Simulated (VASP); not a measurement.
WCl5:

```
CELL_PARAMETERS angstrom
0.00000 4.22858 4.22858
4.22858 0.00000 4.22858
4.22858 4.22858 0.00000
ATOMIC_POSITIONS crystal
W 0.00000 0.00000 0.00000
Cl 0.25000 0.25000 0.25000
Cl 0.62403 0.62403 0.62403
Cl 0.12792 0.62403 0.62403
Cl 0.62403 0.12792 0.62403
Cl 0.62403 0.62403 0.12792
```

The cell was built by a generator and needn't be a form met in nature.

```yaml
Program: VASP 6.6.1
Task: relaxation of cell and atoms
Functional: PBE
Potentials_or_basis: VASP PAW PBE potentials, release 64 (W_sv, Cl)
Cutoff: 520 eV
k_mesh: 3 × 3 × 3
Occupations: gaussian, width 0.15 eV
Spin: no spin polarisation
```

At the start: pressure -6.9 GPa; volume 25.20 Å³/atom.

How do energy, volume and symmetry change on relaxing?

Over 6 steps the energy falls by 150.0 meV/atom and the volume is 19.90 Å³/atom (-21.0 %); space group F-43m (No. 216, to 0.05 Å).

Step by step:
```csv
step,energy change (eV),largest force (eV/Å),pressure (GPa),volume (Å³)
1,0.0000,0.1974,-6.90,151.22
2,-0.7900,0.1413,-3.37,128.68
3,-0.8966,0.0956,-0.50,120.43
4,-0.8991,0.0919,-0.03,119.07
5,-0.8984,0.0894,0.40,118.48
6,-0.9002,0.0081,0.18,119.40
```

Final structure:
```cif
data_structure
_symmetry_space_group_name_H-M 'P 1'
_symmetry_Int_Tables_number 1
_cell_length_a 5.5272
_cell_length_b 5.5272
_cell_length_c 5.5272
_cell_angle_alpha 60.000
_cell_angle_beta 60.000
_cell_angle_gamma 60.000
_cell_volume 119.40
loop_
_atom_site_label
_atom_site_type_symbol
_atom_site_fract_x
_atom_site_fract_y
_atom_site_fract_z
_atom_site_occupancy
W1 W 0.00000 0.00000 0.00000 1
Cl1 Cl 0.25000 0.25000 0.25000 1
Cl2 Cl 0.62537 0.62537 0.62537 1
Cl3 Cl 0.12390 0.62537 0.62537 1
Cl4 Cl 0.62537 0.12390 0.62537 1
Cl5 Cl 0.62537 0.62537 0.12390 1
```

Caveat: the k mesh is coarse (spacing up to 0.43 Å⁻¹), so the values aren't converged; the volume moved by over 15 % at a fixed basis, so the end points are rough; an odd number of electrons without spin polarisation forces a metal; a magnetic or distorted state may lie lower.

The PBE cell relaxation behind this (6 atoms in its input) took 94 s (wall time) on one MPI rank of AMD EPYC 7R13 (Zen 3). Command: `mpirun -np 1 vasp_std > vasp.out`. The host was shared with other jobs.
